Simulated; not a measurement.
An input:

```yaml
crystal:
  lattice:
    - [2.4538499175, 0.0, 0.0]
    - [-1.2269249587, 2.1250963657, 0.0]
    - [0.0, 0.0, 7.9167919915]
  atoms:
    - { symbol: Mn, position: [1.0, 0.0, 1.0], spin: 3.0 }
    - { symbol: Mn, position: [1.0, 1.0, 0.5], spin: 3.0 }
    - { symbol: Mn, position: [0.3333333333, 0.6666666667, 0.25], spin: -3.0 }
    - { symbol: Mn, position: [0.6666666667, 0.3333333333, 0.75], spin: -3.0 }
hamiltonian:
  xc: pbesol
  pseudopotentials:
    kind: paw
    paw:
      Mn: "pseudopotentials/Mn.paw"
basis:
  ecutwfc: 420
  fft_grid_basis: typed
kpoints:
  mp_grid: { grid: [19, 19, 6], shift: [0, 0, 0] }
magnetization:
  spin_polarized: true
scf:
  occupations: { method: fermi_dirac, width: 0.05 }
```

Terminal output

```
Warning: the record states the generating functional pbe (its physics header spells it `PBE`), which answers neither for hamiltonian.xc's functional nor for the pbesol family's — results may be inconsistent (PPs are generated against a specific XC)
Engine: dft, aarch64-unknown-linux-gnu
Pseudopotentials: kind: paw
Pseudopotential: Mn, paw, valence charge 15, recommended cutoff 420 eV (normal) 
Functional definition: PBEsol
  exchange = pbesol_x
  correlation = pbesol_c
Crystal: 4 atoms, lattice volume = 41.283 Å³
Basis set: ecut = 420 eV, 765 PW (Γ)
Bands: 44, of which v1, the nominal top of the filled ones, is band 30 counted from 1 (29 counted from 0)
Symmetry: 24 space group operations
Space group: P63/mmc (ITA 194), of the structure as read, at distance tolerance 3.5e-5 Å
Magnetic group: BNS 194.263 (UNI 1493), of the structure as read, at distance tolerance 3.5e-5 Å
k-points: 160 of 2166
Non-local potential: Mn, projectors of the file, l = 0: 3, l = 1: 2, l = 2: 3, l = 3: 1
PAW form: soft (Blöchl's): semilocal exchange-correlation on the pseudo side does not see the compensation charge
PAW frozen core: Mn, regenerated for the run's functional, and the local potential with it (the file was generated under x = pbe(κ = 0.804, μ = 0.2195149727645171), c = pbe(β = 0.06672455060314922))
PAW one-centre angular grid: Mn, 590 points (default); XC on 64 Gauss nodes
Initial density: superposition of atomic densities (chi_scale 0.1, normalization cell)
Starting moments: Σ|m| = 12 μB on 4 of 4 sites
Starting magnetic order: compensated ferrimagnet; no operation exchanges its spin sublattices
Initial wavefunctions: pseudopotential atomic-orbital guess
Functional: x = pbesol(κ = 0.804, μ = 0.12345679012345678), c = pbesol(β = 0.046)
SCF iter   1: F=—  HF=-15482.796689 eV  |F-HF|=—  |Δ(HF+E_count)|=         —  Δρ=2.94e-1 (↑2.90e-1 ↓2.94e-1)  dr2=1.41e1  dr2_m=2.76e1  M=0.173 μB ∫|m|=2.008 μB  β_m=0.30  ethr=3.10e-3  ⟨swp⟩=4.3  Hψ=44972  notcnv=0  defer=288
Mixer restart at iter 1: flushing history
SCF iter   2: F=—  HF=-15473.708470 eV  |F-HF|=—  |Δ(HF+E_count)|=    9.09e0  Δρ=1.69e-1 (↑1.67e-1 ↓1.69e-1)  dr2=2.06e0  dr2_m=1.01e1  M=0.215 μB ∫|m|=2.851 μB  β_m=0.48  ethr=3.10e-3  ⟨swp⟩=3.0  Hψ=28187  notcnv=0  defer=1483
SCF iter   3: F=—  HF=-15474.450992 eV  |F-HF|=—  |Δ(HF+E_count)|=   7.43e-1  Δρ=7.07e-2 (↑6.61e-2 ↓7.07e-2)  dr2=4.35e-1  dr2_m=1.64e0  M=0.134 μB ∫|m|=2.345 μB  β_m=0.55  ethr=3.10e-3  ⟨swp⟩=2.1  Hψ=17282  notcnv=0  defer=1485
SCF iter   4: F=—  HF=-15475.063254 eV  |F-HF|=—  |Δ(HF+E_count)|=   6.12e-1  Δρ=2.37e-2 (↑2.37e-2 ↓1.15e-2)  dr2=2.52e-1  dr2_m=7.36e-2  M=0.073 μB ∫|m|=1.754 μB  β_m=0.59  ethr=7.25e-4  ⟨swp⟩=3.1  Hψ=24878  notcnv=0  defer=1438
SCF iter   5: F=—  HF=-15475.101000 eV  |F-HF|=—  |Δ(HF+E_count)|=   3.77e-2  Δρ=1.89e-2 (↑5.92e-3 ↓1.89e-2)  dr2=1.52e-1  dr2_m=4.15e-2  M=0.120 μB ∫|m|=1.492 μB  β_m=0.67  ethr=4.20e-4  ⟨swp⟩=3.1  Hψ=22161  notcnv=0  defer=1417
...
SCF converged after 16 iterations
Magnetization: 0.0000 μB (30.0000 up, 30.0000 down)
Absolute magnetization: 0.0000 μB (∫|ρ↑−ρ↓|, with the PAW one-centre terms)
Spin contamination: 0.0000 ħ² per cell (⟨S²⟩ above its minimum at these occupations)
Per-site moments (μB) at R_I (Å): [(1.0295087193971153e-5, 1.004024592194129), (1.029508719383379e-5, 1.004024592194129), (-8.363870521046235e-6, 1.004024592194129), (-8.363870521060936e-6, 1.004024592194129)]
Free energy (F): -15475.099289 eV
Harris-Foulkes:  -15475.099289 eV  (|F-HF|=4.18e-11)
Internal energy: -15475.059632 eV  (E = F + TS)
E sigma→0 (E₀):  -15475.079460 eV
Entropy (-TS):   -0.039657 eV (-9.914 meV/atom)
Fermi energy:    21.077976 eV
--- Per-component energies (eV) ---
  E_band       = -577.889662
  E_kinetic    = 1240.166243
  E_local      = -6076.555425  (includes V_loc(G=0)·N_el)
  E_nonlocal   = 949.468889
  E_hartree    = 2534.808744
  E_xc         = -463.091660
  E_vxc        = -595.858976  (∫ρ·V_xc dr)
  E_paw        = -5064.860807  (= ΣΔE_a)
  E_vpaw       = -1164.727115  (= ΣTr[D̂ρ^β])
  E_aug_tail   = -0.000037  (compensation charges beyond the density's cutoff)
  E_ewald      = -8595.674181
  E_core_change = 0.678601  (= ΣΔE_core)
  E_smearing   = -0.039657  (= −TS)
  E_closure    = 0.000000  (closes the sum)
  Σ components = -15475.099289   (vs F -15475.099289, Δ=0.00e0)
--- Band table (eV; the first three rows and the last of 320) ---
  k-point 0 ↑: bands = ["-57.9136", "-57.8263", "-57.8049", "-57.7165", "-27.1639", "-26.7535", "-26.6782", "-26.3802", "-26.3802", "-26.3234", "-26.3234", "-26.3147", "-26.3147", "-26.2575", "-26.2575", "-26.2526", "12.5856", "14.9459", "14.9799", "16.3510", "19.3488", "19.4102", "19.8095", "19.8095", "19.8334", "19.8334", "20.0145", "20.2654", "20.2654", "20.3413", "20.3413", "21.3401", "21.3401", "21.7929", "21.8264", "21.8264", "22.3113", "22.3113", "22.9176", "22.9176", "30.7780", "38.0913", "38.2595", "41.8501"]
  k-point 1 ↑: bands = ["-57.9103", "-57.8431", "-57.7881", "-57.7198", "-27.1490", "-26.8387", "-26.5920", "-26.3781", "-26.3781", "-26.3355", "-26.3355", "-26.3026", "-26.3026", "-26.2686", "-26.2596", "-26.2596", "12.6636", "14.3450", "15.5317", "16.3440", "19.4247", "19.4907", "19.8290", "19.8290", "19.8558", "19.8558", "19.9805", "20.2292", "20.2292", "20.3027", "20.3027", "21.3850", "21.3850", "21.5705", "21.8037", "21.8037", "22.3574", "22.3574", "22.8817", "22.8817", "31.1171", "36.5018", "39.7716", "41.9211"]
  k-point 2 ↑: bands = ["-57.9007", "-57.8656", "-57.7653", "-57.7297", "-27.1052", "-26.9440", "-26.4839", "-26.3720", "-26.3720", "-26.3499", "-26.3499", "-26.3152", "-26.2881", "-26.2881", "-26.2657", "-26.2657", "12.8942", "13.7615", "15.9578", "16.3091", "19.5785", "19.8031", "19.8823", "19.8823", "19.8841", "19.9124", "19.9124", "20.1511", "20.1511", "20.2098", "20.2098", "21.0154", "21.4945", "21.4945", "21.7333", "21.7333", "22.4794", "22.4794", "22.7809", "22.7809", "32.0334", "34.8594", "41.1168", "42.1144"]
  k-point 159 ↓: bands = ["-57.6947", "-57.6947", "-57.6710", "-57.6710", "-26.9472", "-26.9472", "-26.8841", "-26.8841", "-26.7714", "-26.7714", "-26.7245", "-26.7245", "-26.5003", "-26.5003", "-26.4475", "-26.4475", "17.5162", "17.5162", "17.9624", "17.9624", "18.1419", "18.1419", "18.1851", "18.1851", "19.4285", "19.4285", "19.4554", "19.4554", "20.9962", "20.9962", "21.6967", "21.6967", "22.6870", "22.6870", "22.9306", "22.9306", "27.7453", "27.7453", "29.1857", "29.1857", "29.9056", "29.9056", "32.4467", "32.4467"]
```

Timing: the run behind this (4 atoms in its input) took 90 s of wall time on 2 threads of Arm Neoverse V1. The host was shared with other jobs. The program was a development build.
